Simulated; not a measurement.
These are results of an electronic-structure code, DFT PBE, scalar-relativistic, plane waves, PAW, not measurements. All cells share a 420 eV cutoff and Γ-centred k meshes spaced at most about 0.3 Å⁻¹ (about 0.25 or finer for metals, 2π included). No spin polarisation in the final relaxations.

These are static total energies at zero pressure.

Compare these two cells of YAl₂F, each relaxed at this level.

1.

Space group Ima2 (No. 46). a = 4.442 Å, b = 8.223 Å, c = 7.827 Å, α = 90.00°, β = 90.00°, γ = 90.00°
| atom | site | symmetry | x | y | z |
| --- | --- | --- | --- | --- | --- |
| Y | 4b | m.. | 0.7500 | 0.2930 | 0.5212 |
| Al | 4b | m.. | 0.2500 | 0.0879 | 0.6909 |
| Al | 4b | m.. | 0.7500 | 0.9123 | 0.3290 |
| F | 4b | m.. | 0.7500 | 0.5681 | 0.4601 |

2.

Space group P4/mmm (No. 123). a = 3.624 Å, b = 3.624 Å, c = 5.711 Å, α = 90.00°, β = 90.00°, γ = 90.00°
| atom | site | symmetry | x | y | z |
| --- | --- | --- | --- | --- | --- |
| Y | 1a | 4/mmm | 0.0000 | 0.0000 | 0.0000 |
| Al | 2e | mmm. | 0.5000 | 0.0000 | 0.5000 |
| F | 1c | 4/mmm | 0.5000 | 0.5000 | 0.0000 |

Problem. Which would you expect to be lower, and how large is the difference?

Solution. Cell 1 is lower, by 298 meV/atom. Cell 1 has space group Ima2 (No. 46), 17.9 Å³/atom and no gap on its mesh; cell 2 has space group P4/mmm (No. 123), 18.8 Å³/atom and no gap. Counting Al or Y atoms around F (for each partner element, those within 1.25 times its shortest distance or 1.15 times the sum of covalent radii, where it is the nearest in units of that sum or under 1.3; a plus sign parts groups by distance over the sum of covalent radii), cell 1 has F 3+1 and cell 2 has F 4. The denser one is the lower, and pressure would at first widen the difference. Both come from invented guesses.

Cells relaxed within their symmetry can be saddle points.

Of two of the runs behind this (PBE cell relaxation; inputs of 4 to 8 atoms), the shorter took 55 s of wall time and the longer 9.2 min, on one thread of Arm Neoverse V1. Launch command: `dft run input.yaml --threads 1 --pin off --max-ram 2560MiB --backend cpu --events-out ev --progress --plain --runs-dir out`. The hosts were shared, so the times are rough. The program was a development build.
